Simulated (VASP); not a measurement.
# Ta4N3 (a cell with a defect) in VASP: relaxation of cell and atoms with PBEsol

Aim: the relaxation of cell and atoms of Ta4N3 (a cell with a defect) with PBEsol.

All numbers are computed with VASP 6.6.1; they aren't measurements. Logs are shortened: lines on timing, memory, paths and dates and some standing lists are left out, and cuts for length are marked.

## Step 1: The structure

The cell holds a defect, 7 atoms: a = 4.400 Å, b = 4.400 Å, c = 4.400 Å, α = 90.00°, β = 90.00°, γ = 90.00°.

The cell was built by a generator and needn't be a form met in nature.

## Step 2: Relaxation of cell and atoms, PBEsol

File INCAR:

```
PREC = Accurate
ENCUT = 600
EDIFF = 1E-7
ISMEAR = 1
SIGMA = 0.2
LREAL = False
LASPH = True
NELM = 60
ALGO = Normal
ISIF = 3
LWAVE = False
LCHARG = False
GGA = PS
IBRION = 2
NSW = 40
EDIFFG = -0.01
KPAR = 4
```

File KPOINTS:

```
Automatic mesh
0
Gamma
  10 10 10
```

File POSCAR:

```
Ta4N3
1.0
    4.4000000000      0.0000000000      0.0000000000
    0.0000000000      4.4000000000      0.0000000000
    0.0000000000      0.0000000000      4.4000000000
Ta N
4 3
Direct
    0.0000000000      0.0000000000      0.0000000000
    0.0000000000      0.5000000000      0.5000000000
    0.5000000000      0.0000000000      0.5000000000
    0.5000000000      0.5000000000      0.0000000000
    0.5000000000      0.0000000000      0.0000000000
    0.0000000000      0.5000000000      0.0000000000
    0.0000000000      0.0000000000      0.5000000000
```

Potentials or basis: VASP PAW PBE potentials, release 64 (Ta_pv, N).

Command:

```bash
cat potpaw_PBE.64/Ta_pv/POTCAR potpaw_PBE.64/N/POTCAR > POTCAR
mpirun -np 4 vasp_std > vasp.out
```

OUTCAR:

```text
PREC = Accurate
   ENCUT = 600
   EDIFF = 1E-7
   ISMEAR = 1
   LREAL = False
   LASPH = True
   NELM = 60
   ISIF = 3
   GGA = PS
   IBRION = 2
   NSW = 40
   EDIFFG = -0.01

 ion  position               nearest neighbor table
   1  0.000  0.000  0.000-   5 2.20   6 2.20   7 2.20   7 2.20   6 2.20   5 2.20   2 3.11   3 3.11
                             2 3.11   2 3.11   4 3.11   3 3.11   2 3.11   3 3.11   4 3.11   4 3.11
   2  0.000  0.500  0.500-   6 2.20   7 2.20   6 2.20   7 2.20   3 3.11   1 3.11   4 3.11   4 3.11
                             1 3.11   3 3.11   1 3.11   1 3.11   3 3.11   4 3.11   4 3.11   3 3.11
   3  0.500  0.000  0.500-   5 2.20   7 2.20   5 2.20   7 2.20   2 3.11   1 3.11   4 3.11   4 3.11
                             2 3.11   4 3.11   4 3.11   1 3.11   2 3.11   1 3.11   1 3.11   2 3.11
   4  0.500  0.500  0.000-   5 2.20   6 2.20   5 2.20   6 2.20   2 3.11   2 3.11   3 3.11   1 3.11
                             3 3.11   3 3.11   3 3.11   1 3.11   2 3.11   1 3.11   2 3.11   1 3.11
   5  0.500  0.000  0.000-   1 2.20   3 2.20   4 2.20   3 2.20   4 2.20   1 2.20
   6  0.000  0.500  0.000-   1 2.20   2 2.20   4 2.20   2 2.20   1 2.20   4 2.20
   7  0.000  0.000  0.500-   1 2.20   2 2.20   3 2.20   1 2.20   2 2.20   3 2.20

  LATTYP: Found a simple cubic cell.
 ALAT       =     4.4000000000

  Lattice vectors:

 A1 = (   4.4000000000,   0.0000000000,   0.0000000000)
 A2 = (   0.0000000000,   4.4000000000,   0.0000000000)
 A3 = (   0.0000000000,   0.0000000000,   4.4000000000)

Analysis of symmetry for initial positions (statically):
=====================================================================
 Subroutine PRICEL returns:
 Original cell was already a primitive cell.

 Routine SETGRP: Setting up the symmetry group for a
 simple cubic supercell.

 Subroutine GETGRP returns: Found 48 space group operations
 (whereof 48 operations were pure point group operations)
 out of a pool of 48 trial point group operations.

The static configuration has the point symmetry O_h .

Analysis of symmetry for dynamics (positions and initial velocities):
=====================================================================
 Subroutine PRICEL returns:
 Original cell was already a primitive cell.

 Routine SETGRP: Setting up the symmetry group for a
 simple cubic supercell.

 Subroutine GETGRP returns: Found 48 space group operations
 (whereof 48 operations were pure point group operations)
 out of a pool of 48 trial point group operations.

The dynamic configuration has the point symmetry O_h .

 Subroutine INISYM returns: Found 48 space group operations
 (whereof 48 operations are pure point group operations),
 and found     1 'primitive' translations

----------------------------------------------------------------------------------------

                                     Primitive cell

  volume of cell :      85.1840

  direct lattice vectors                    reciprocal lattice vectors
     4.400000000  0.000000000  0.000000000     0.227272727  0.000000000  0.000000000
     0.000000000  4.400000000  0.000000000     0.000000000  0.227272727  0.000000000
     0.000000000  0.000000000  4.400000000     0.000000000  0.000000000  0.227272727

  length of vectors
     4.400000000  4.400000000  4.400000000     0.227272727  0.227272727  0.227272727

  position of ions in fractional coordinates (direct lattice)
     0.000000000  0.000000000  0.000000000
     0.000000000  0.500000000  0.500000000
     0.500000000  0.000000000  0.500000000
     0.500000000  0.500000000  0.000000000
     0.500000000  0.000000000  0.000000000
     0.000000000  0.500000000  0.000000000
     0.000000000  0.000000000  0.500000000

  ion indices of the primitive-cell ions
   primitive index   ion index
                 1           1
                 2           2
                 3           3
                 4           4
                 5           5
                 6           6
                 7           7

----------------------------------------------------------------------------------------

 KPOINTS: Automatic mesh

Automatic generation of k-mesh.
 Grid dimensions read from file:
 generate k-points for:   10   10   10

 Generating k-lattice:

  Cartesian coordinates                     Fractional coordinates (reciprocal lattice)
     0.022727273  0.000000000  0.000000000     0.100000000  0.000000000  0.000000000
     0.000000000  0.022727273  0.000000000     0.000000000  0.100000000  0.000000000
     0.000000000  0.000000000  0.022727273     0.000000000  0.000000000  0.100000000

  Length of vectors
     0.022727273  0.022727273  0.022727273

  Shift w.r.t. Gamma in fractional coordinates (k-lattice)
     0.000000000  0.000000000  0.000000000

 Subroutine IBZKPT returns following result:
 ===========================================

 Found     56 irreducible k-points:

 Following reciprocal coordinates:
            Coordinates               Weight
  0.000000  0.000000  0.000000      1.000000
  0.100000  0.000000  0.000000      6.000000
  0.200000  0.000000  0.000000      6.000000
  0.300000  0.000000  0.000000      6.000000
  0.400000  0.000000  0.000000      6.000000
  0.500000  0.000000  0.000000      3.000000
[... 16 lines left out ...]
  0.200000  0.100000  0.100000     24.000000
  0.300000  0.100000  0.100000     24.000000
 [... further k-points ...]
   k-points           NKPTS =     56   k-points in BZ     NKDIM =     56   number of bands    NBANDS=     35
   number of dos      NEDOS =    301   number of ions     NIONS =      7
   total plane-waves  NPLWV =  46656
   dimension x,y,z NGX =    36 NGY =   36 NGZ =   36
   dimension x,y,z NGXF=    72 NGYF=   72 NGZF=   72
   ions per type =               4   3
   NGX,Y,Z   is equivalent  to a cutoff of  13.60, 13.60, 13.60 a.u.
   NGXF,Y,Z  is equivalent  to a cutoff of  27.20, 27.20, 27.20 a.u.
 SYSTEM =  unknown system
   PREC   = accura    normal or accurate (medium, high low for compatibility)
   ISTART =      0    job   : 0-new  1-cont  2-samecut
   ICHARG =      2    charge: 1-file 2-atom 10-const
   ISPIN  =      1    spin polarized calculation?
   LNONCOLLINEAR =      F non collinear calculations
   LSORBIT =      F    spin-orbit coupling
   LASPH  =      T    aspherical Exc in radial PAW
   ENCUT  =  600.0 eV  44.10 Ry    6.64 a.u.   8.79  8.79  8.79*2*pi/ulx,y,z
   NELM   =     60;   NELMIN=  2; NELMDL= -5     # of ELM steps
   EDIFF  = 0.1E-06   stopping-criterion for ELM
   LREAL  =      F    real-space projection
   EDIFFG = -.1E-01   stopping-criterion for IOM
   NSW    =     40    number of steps for IOM
   IBRION =      2    ionic relax: 0-MD 1-quasi-New 2-CG
   NFREE  =      1    steps in history (QN), initial steepest desc. (CG)
   ISIF   =      3    stress and relaxation
   ISYM   =      2    0-nonsym 1-usesym 2-fastsym
   POTIM  = 0.5000    time-step for ionic-motion
   TEBEG  =    0.0;   TEEND  =   0.0 temperature during run
   PSTRESS=    0.0 pullay stress
   NELECT =      59.0000    total number of electrons
   NUPDOWN=      -1.0000    fix difference up-down
   EMIN   =  10.00;   EMAX   =-10.00  energy-range for DOS
   EFERMI =   0.00;   METHOD = LEGACY
   ISMEAR =     1;   SIGMA  =   0.20  broadening in eV -4-tet -1-fermi 0-gaus
   EFERMI_NEDOS =   21; number of points for ismear=-14 and -15
   IALGO  =     38    algorithm
   IMIX   =      4    mixing-type and parameters
     AMIX     =   0.40;   BMIX     =  1.00
     AMIX_MAG =   1.60;   BMIX_MAG =  1.00
  volume/ion in A,a.u.               =      12.17        82.12
  Fermi-wavevector in a.u.,A,eV,Ry     =   1.448459  2.737190 28.545472  2.098033
  Thomas-Fermi vector in A             =   2.566297
   LORBIT       =      0    0 simple, 1 ext, 2 COOP (PROOUT), +10 PAW based schemes
   GGA     = PS    functional components
   LHFCALC =     F    Hartree Fock is set to
   AEXX    =    0.0000 exact exchange contribution
   IVDW    =     0    specifies the selected vdW correction
   LEPSILON=     F    determine dielectric tensor
   LRPA    =     F    only Hartree local field effects (RPA)
 conjugate gradient relaxation of ions
 non-spin polarized calculation
 Methfessel and Paxton  Order N= 1 SIGMA  =   0.20
  energy-cutoff  :      600.00
  volume of cell :       85.18
 maximum number of plane-waves:      2897
 NGX is ok and might be reduce to    36
   NGX = 17   NGY = 17   NGZ = 17

--------------------------------------- Ionic step        1  -------------------------------------------

 number of electron      59.0000015 magnetization

 Free energy of the ion-electron system (eV)
  ---------------------------------------------------
  ext. energy  EPLUGINS =         0.00000000
  ---------------------------------------------------
  free energy    TOTEN  =       -83.19735800 eV

  energy without entropy =      -83.18741909  energy(sigma->0) =      -83.19404503

------------------------ aborting loop because EDIFF is reached ----------------------------------------

  FORCE on cell =-STRESS in cart. coord.  units (eV):
  Direction    XX          YY          ZZ          XY          YZ          ZX
  --------------------------------------------------------------------------------------
  -------------------------------------------------------------------------------------
  Total       -6.8887497     -6.8887497     -6.8887497      0.0000000     -0.0000000      0.0000000
  in kB     -129.5665691   -129.5665691   -129.5665691      0.0000000     -0.0000000      0.0000000
  external PRESSURE =    -129.5665691 kB  Pullay stress =       0.0000000 kB
[... 108 lines left out ...]
  energy  without entropy=      -83.3376736524  energy(sigma->0) =      -83.34385679

--------------------------------------- Ionic step        4  -------------------------------------------

 number of electron      58.9999987 magnetization

 Free energy of the ion-electron system (eV)
  ---------------------------------------------------
  ext. energy  EPLUGINS =         0.00000000
  ---------------------------------------------------
  free energy    TOTEN  =       -83.34717091 eV

  energy without entropy =      -83.33791949  energy(sigma->0) =      -83.34408710

 E-fermi :   8.1950     XC(G=0): -13.3954

 val. band max:        8.1933366953   @ k =   0.3000   0.2000   0.2000
 cond. band min:       8.1977097587   @ k =   0.5000   0.1000   0.0000
 fundamental gap:      0.0043730634
 Fermi energy:         8.1949524454

 k-point     1 :       0.0000    0.0000    0.0000
  band No.  band energies     occupation
      1     -27.8741      2.00000
      2     -27.8741      2.00000
      3     -27.8741      2.00000
      4     -26.9810      2.00000
      5     -26.9810      2.00000
      6     -26.9810      2.00000
[... 901 lines left out ...]
     34      10.6373     -0.00000
     35      11.0259     -0.00000

 [... further k-points ...]

------------------------ aborting loop because EDIFF is reached ----------------------------------------

  FORCE on cell =-STRESS in cart. coord.  units (eV):
  Direction    XX          YY          ZZ          XY          YZ          ZX
  --------------------------------------------------------------------------------------
  -------------------------------------------------------------------------------------
  Total       -0.0354171     -0.0354171     -0.0354171     -0.0000000      0.0000000      0.0000000
  in kB       -0.6950762     -0.6950762     -0.6950762     -0.0000000      0.0000000      0.0000000
  external PRESSURE =      -0.6950762 kB  Pullay stress =       0.0000000 kB
[... 22 lines left out ...]
  FREE ENERGIE OF THE ION-ELECTRON SYSTEM (eV)
  ---------------------------------------------------
  free  energy   TOTEN  =       -83.3471709106 eV

  energy  without entropy=      -83.3379194854  energy(sigma->0) =      -83.34408710

 reached required accuracy - stopping structural energy minimisation
```

It took 91 s on 4 MPI ranks of Intel Xeon Platinum 8488C (Sapphire Rapids), shared host; peak memory 0.33 GiB.

What came out:

```yaml
Free_energy: -83.3472 eV
Relaxed_volume: 11.66 Å³/atom
Relaxed_cell: a = 4.338 Å, b = 4.338 Å, c = 4.338 Å, α = 90.00°, β = 90.00°, γ = 90.00°
Space_group_after_relaxing_to_0.05_Å: Pm-3m (No. 221)
Energy_gained_by_relaxing: 21.4 meV/atom
Ionic_steps: 4
Pressure_after_relaxing: -0.1 GPa
Band_gap_on_the_k_mesh: none (metal or under the smearing width)
```

The path:
| step | energy change (eV) | largest force (eV/Å) | pressure (GPa) | volume (Å³) |
| --- | --- | --- | --- | --- |
| 1 | 0.0000 | 0.0000 | -12.96 | 85.18 |
| 2 | 0.8313 | 0.0000 | 43.11 | 73.62 |
| 3 | -0.1496 | 0.0000 | -0.54 | 81.75 |
| 4 | -0.1498 | 0.0000 | -0.07 | 81.64 |

Final structure:
```cif
data_structure
_symmetry_space_group_name_H-M 'P 1'
_symmetry_Int_Tables_number 1
_cell_length_a 4.3381
_cell_length_b 4.3381
_cell_length_c 4.3381
_cell_angle_alpha 90.000
_cell_angle_beta 90.000
_cell_angle_gamma 90.000
_cell_volume 81.64
loop_
_atom_site_label
_atom_site_type_symbol
_atom_site_fract_x
_atom_site_fract_y
_atom_site_fract_z
_atom_site_occupancy
Ta1 Ta 0.00000 0.00000 0.00000 1
Ta2 Ta 0.00000 0.50000 0.50000 1
Ta3 Ta 0.50000 0.00000 0.50000 1
Ta4 Ta 0.50000 0.50000 0.00000 1
N1 N 0.50000 0.00000 0.00000 1
N2 N 0.00000 0.50000 0.00000 1
N3 N 0.00000 0.00000 0.50000 1
```

Levels at points of the mesh, in eV from the Fermi level:
```csv
k point,band 25,band 26,band 27,band 28,band 29,band 30,band 31,band 32,band 33,band 34
"(0.00, 0.00, 0.00)",-4.12,-3.71,-3.71,-3.71,-1.16,-1.16,-1.16,0.91,0.91,3.02
"(0.50, 0.00, 0.00)",-3.87,-3.82,-2.84,-0.84,-0.84,0.31,0.77,0.77,1.49,1.58
"(0.50, 0.50, 0.00)",-2.28,-2.25,-1.12,-1.12,0.87,0.87,1.19,1.34,1.71,1.93
"(0.50, 0.50, 0.50)",-1.84,-1.84,-1.84,-0.25,2.33,2.33,2.33,2.79,2.79,2.88
```

Caveat: the PAW data sets were made with another functional, which shifts forces and pressure a little. Spin-orbit coupling is left out, which matters for the levels of Ta.
